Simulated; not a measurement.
## Structure search for ScB2Sb3

Computed with an electronic-structure code, DFT PBE, scalar-relativistic, plane waves, PAW. Settings: cutoff 420 eV, Γ-centred meshes spaced at most about 0.3 Å⁻¹, and about 0.25 Å⁻¹ or finer for metals (2π included), Gaussian smearing. No spin polarisation.

Energies over the elements count from the elements' standard structures at the same level, with no fitted energy shifts.

These are static total energies at zero pressure. The comparison covers the computed candidates alone. Spin–orbit coupling, which can matter for Sb, is left out.

Invented guesses were relaxed alike, and ends that match in structure were merged. ΔE counts from the first row. Coordination counts Sb atoms around B and Sc (those within 1.25 times the shortest such distance or 1.15 times the sum of covalent radii, 1.27 where that leaves under three; a plus sign parts nearer from farther groups; the shortest distance is added where it exceeds 1.18 times the sum of covalent radii; a slash parts the counts of unlike sites). The ends were matched against large subsets of the Crystallography Open Database and the Materials Project, so a missing match doesn't prove that a structure is unreported.

```csv
#,reached from,type and space group,atoms,Å³/atom,coordination,ΔE (meV/atom),gap on mesh (eV),in databases
1,"a relaxed cell, shaken at random and relaxed again",Pm (No. 6),6,20.5,"Sc 6+2, B 3",0,0.00,no match
2,Zr3TiCu2 type (P4mm),P4mm (No. 99),6,19.6,"Sc 1+4, B 4 from 2.6 Å/5",109,0.00,no match
3,NaH2Pd3 type (Cmmm),Cmmm (No. 65),6,19.4,"Sc 10, B 5",158,0.00,no match
4,Li3Tl2Cd type (P4/mmm),P4/mmm (No. 123),6,21.0,"Sc 8, B 4",276,0.00,no match
5,ScCo3B2 type (P6/mmm),P6/mmm (No. 191),6,20.0,"Sc 12, B 6",382,0.00,no match
6,random cell,Immm (No. 71),6,28.8,"Sc 6, B 2",571,0.00,no match
7,Ho2AlFe3 type (R-3m),R-3m (No. 166),6,26.5,"Sc 6, B 3",699,0.00,no match
```

The lowest: Space group Pm (No. 6), monoclinic, a = 5.069 Å, b = 3.726 Å, c = 6.504 Å, β = 90.0°. Sc has 3 B at 2.49–2.65 Å, 6 Sb at 3.19–3.24 Å, 2 Sc at 3.73 Å and 2 Sb at 3.75–3.94 Å; B on its first site has 3 Sb at 2.24 Å and 2 Sc at 2.58–2.65 Å; around B on its second site lie 3 Sb at 2.36–2.43 Å and 1 Sc at 2.49 Å; Sb on its first site is surrounded by 1 B at 2.24 Å and 1 B at 2.43 Å; Sb on its second site is surrounded by 2 B at 2.24 Å and 4 Sc at 3.19–3.22 Å; 1 more site not described. Its energy over the elements is +0.39 eV/atom. A positive value: parting into the elements would lower its energy. An observed structure of this formula, if there is one, may be missing.

```xyz
6
Lattice="5.0693 0.0000 0.0000 0.0000 3.7260 0.0000 -0.0039 0.0000 6.5036" Properties=species:S:1:pos:R:3 pbc="T T T"
Sc    2.1272    0.0000    2.6857
B     4.6248    0.0000    2.0360
B     2.3645    0.0000    5.1628
Sb    4.5162    0.0000    6.2978
Sb    4.6804    1.8630    3.2859
Sb    1.9523    1.8630    0.0425
```

The second: Space group P4mm (No. 99), tetragonal, a = 3.368 Å, c = 10.351 Å. Around Sc lie 1 Sb at 2.71 Å, 4 B at 2.86 Å, 4 Sb at 3.07 Å and 4 Sc at 3.37 Å; B on its first site has 4 Sb at 2.63 Å, 4 Sc at 2.86 Å, 4 B at 3.37 Å and 1 Sb at 3.52 Å; around B on its second site lie 5 Sb at 2.30–2.43 Å; around Sb on its first site lie 4 B at 2.43 Å and 1 Sb at 2.91 Å; 2 more sites not described. The shortest distance is 2.24 Å (B–Sb) in the first and 2.30 Å (B–Sb) in the second. The second holds Sb–Sb pairs (shortest 2.91 Å); in the first the shortest Sb–Sb distance is 3.13 Å, near bonding range too. Shaken at random and relaxed again, row 3 falls into row 1, 158 meV/atom lower, so it is a saddle point or a shallow minimum. Cells without such a test can be saddle points.

```cif
data_structure
_symmetry_space_group_name_H-M 'P4mm'
_symmetry_Int_Tables_number 99
_cell_length_a 3.3682
_cell_length_b 3.3682
_cell_length_c 10.3512
_cell_angle_alpha 90.000
_cell_angle_beta 90.000
_cell_angle_gamma 90.000
_cell_volume 117.43
loop_
_atom_site_label
_atom_site_type_symbol
_atom_site_symmetry_multiplicity
_atom_site_Wyckoff_symbol
_atom_site_fract_x
_atom_site_fract_y
_atom_site_fract_z
_atom_site_occupancy
Sc1 Sc 1 b 0.50000 0.50000 0.12418 1
B1 B 1 a 0.00000 0.00000 0.97080 1
B2 B 1 b 0.50000 0.50000 0.64016 1
Sb1 Sb 1 a 0.00000 0.00000 0.59214 1
Sb2 Sb 1 a 0.00000 0.00000 0.31057 1
Sb3 Sb 1 b 0.50000 0.50000 0.86215 1
```

Some types were kept out of the candidates beforehand, so the set may lack a known form.
